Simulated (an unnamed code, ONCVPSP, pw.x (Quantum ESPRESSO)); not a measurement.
From atom to crystal: ONCV potential for N

nitrogen, optimised norm-conserving Vanderbilt (ONCV), made with ONCVPSP 4.0.1.1 (patched build) (PBE, scalar-relativistic). Core [He], reference 2s2 2p3. Waves: 2s: rc 1.10 bohr, ncon 3, nbas 7, qcut 7.2 1/bohr, local; 2p: rc 2.40 bohr, ncon 3, nbas 8, qcut 4.7 1/bohr, 2 projectors, debl 3.3 Ha; d scattering state at 0.11 Ha: rc 2.25 bohr, ncon 4, nbas 6, qcut 4 1/bohr, 1 projector. Local part: the s channel. Core correction: Teter function, fcfact 2.5, rcfact 1.05.

Crystal test: bcc N in pw.x 7.5, no spin, 18³ k-points, Fermi–Dirac smearing 0.01 Ry, cutoffs 95/380 Ry. The lattice is a test structure that the element need not adopt, and mesh and smearing are coarse. Spin polarisation is left out.

pw.x input:

```
&control
  calculation='scf', prefix='x', pseudo_dir='./', outdir='./tmp', tstress=.true., disk_io='none'
/
&system
  ibrav=0, nat=1, ntyp=1, ecutwfc=95, ecutrho=380, nbnd=9,
  occupations='smearing', smearing='fd', degauss=0.01
/
&electrons
  conv_thr=1e-09, mixing_beta=0.4, electron_maxstep=70
/
ATOMIC_SPECIES
N 1.0 N.UPF
CELL_PARAMETERS angstrom
  -1.21908154 1.21908154 1.21908154
  1.21908154 -1.21908154 1.21908154
  1.21908154 1.21908154 -1.21908154
ATOMIC_POSITIONS crystal
N 0.0000 0.0000 0.0000
K_POINTS automatic
18 18 18 0 0 0
```

```bash
pw.x < N.scf.in > N.scf.out
```

Question: How does the run end?

Answer: It converges; the pressure is 13.14 GPa against -0.09 GPa from all-electron LAPW. The largest radius (2.40 bohr) exceeds half the bond length (2.00 bohr), so the spheres overlap, which is one possible source of error among others. This is a poor potential for the solid. Atomic configuration tests: 1 of 4 tests not solved or not reliable. The log shows:

```
     number of electrons       =         5.00
     number of Kohn-Sham states=            9
     kinetic-energy cutoff     =      95.0000  Ry
     charge density cutoff     =     380.0000  Ry
     scf convergence threshold =      1.0E-09
     Exchange-correlation= PBE
     number of k points=   195  Fermi-Dirac smearing, width (Ry)=  0.0100
     iteration #  1     ecut=    95.00 Ry     beta= 0.40
     total energy              =     -18.93157402 Ry
     estimated scf accuracy    <       0.00028059 Ry
     iteration #  2     ecut=    95.00 Ry     beta= 0.40
     total energy              =     -18.93171578 Ry
     estimated scf accuracy    <       0.00010978 Ry
     iteration #  3     ecut=    95.00 Ry     beta= 0.40
     total energy              =     -18.93172787 Ry
     estimated scf accuracy    <       0.00000004 Ry
     iteration #  4     ecut=    95.00 Ry     beta= 0.40
     total energy              =     -18.93172797 Ry
     estimated scf accuracy    <       0.00000001 Ry
     iteration #  5     ecut=    95.00 Ry     beta= 0.40
     total energy              =     -18.93172797 Ry
     estimated scf accuracy    <          2.8E-09 Ry
     iteration #  6     ecut=    95.00 Ry     beta= 0.40
     total energy              =     -18.93172797 Ry
     estimated scf accuracy    <          5.3E-09 Ry
     iteration #  7     ecut=    95.00 Ry     beta= 0.40
     the Fermi energy is     9.5476 ev
!    total energy              =     -18.93172797 Ry
     estimated scf accuracy    <          9.9E-11 Ry
     smearing contrib. (-TS)   =      -0.00251730 Ry
     The total energy is F=E-TS. E is the sum of the following terms:
     one-electron contribution =       4.32500182 Ry
     hartree contribution      =       1.16385766 Ry
     xc contribution           =      -4.67165304 Ry
     ewald contribution        =     -19.74641711 Ry
     convergence has been achieved in   7 iterations
          total   stress  (Ry/bohr**3)                   (kbar)     P=      131.41
     Message from routine punch:
     Nothing written, as per user request (disk_io='none')
```

One of the runs behind this, made with ONCVPSP, needed 2.4 s on one thread of Intel Xeon at 2.6 GHz. Command: `oncvpsp.x < N.dat > N.out`. The host was shared with other jobs, which can slow a run.
